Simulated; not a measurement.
Relaxed sheet of Zr₂CF₂ (a trial structure of the M2XT2 fcc type), cell area A = 9.326 Å²:

```
Zr C F
1.0
     3.28163    0.00000    0.00000
    -1.64081    2.84197    0.00000
     0.00000    0.00000   34.00000
Zr C F
2 1 2
Direct
  0.33333 0.66667 0.53626
  0.66667 0.33333 0.46374
  0.00000 0.00000 0.50000
  0.66667 0.33333 0.57554
  0.33333 0.66667 0.42446
```

These are results of an electronic-structure code, DFT PBE+D3(BJ), scalar-relativistic, plane waves, PAW, not measurements. Cutoff 420 eV; k points 12×12×1 on the computed 5-atom cell (Γ-centred); Gaussian smearing, width 0.10 eV; no spin polarisation. The sheet is isolated along c (Coulomb cut-off).

Under strain along x with y held, atoms relaxed, stress positive in compression; ΔE is the free energy at this smearing, of which the stress is the derivative:

```csv
strain (%),σxx (N/m),σyy (N/m),ΔE (meV/cell),thickness (Å)
-2,3.573,1.206,20.43,5.180
+2,-3.290,-1.156,19.43,5.096
```

Q: Which in-plane elastic constants follow from the stresses?

A: Central differences over Δε = 0.04 give C11 = 171.6 N/m from the stress along the strain and C12 = 59.1 N/m from the stress across it. The sheet is hexagonal, so C22 = C11: Poisson's ratio is C12/C11 = 0.34, Young's modulus (C11² − C12²)/C11 = 151 N/m and the shear modulus (C11 − C12)/2 = 56.3 N/m.

Q: Do the energies agree?

A: The second difference [ΔE(−ε) + ΔE(+ε)]/(A·ε²) = (20.43 + 19.43) meV/(9.326 Å² × 0.0004) × 16.02 N/m per eV/Å² = 171.2 N/m should equal C11 = 171.6 N/m; they differ by 0.2 %, so the two routes agree. The stress in compression and in tension differ in size because of the third-order constants.

Q: The unstrained thickness between the outer atoms is 5.137 Å. How does it respond?

A: d ln t/dε = (5.096 − 5.180)/(5.137 × 0.04) = -0.41: the sheet thins as it is stretched, as its bonds turn towards the plane.

Wall-clock times with 5 atoms in the input, where recorded: PBE+D3(BJ) cell relaxation, 78 s; PBE+D3(BJ) relaxation (3 runs), 85 s to 1.9 min each. They ran on one thread (processor not recorded). Each time covers all that its run computed. The program was a development build.
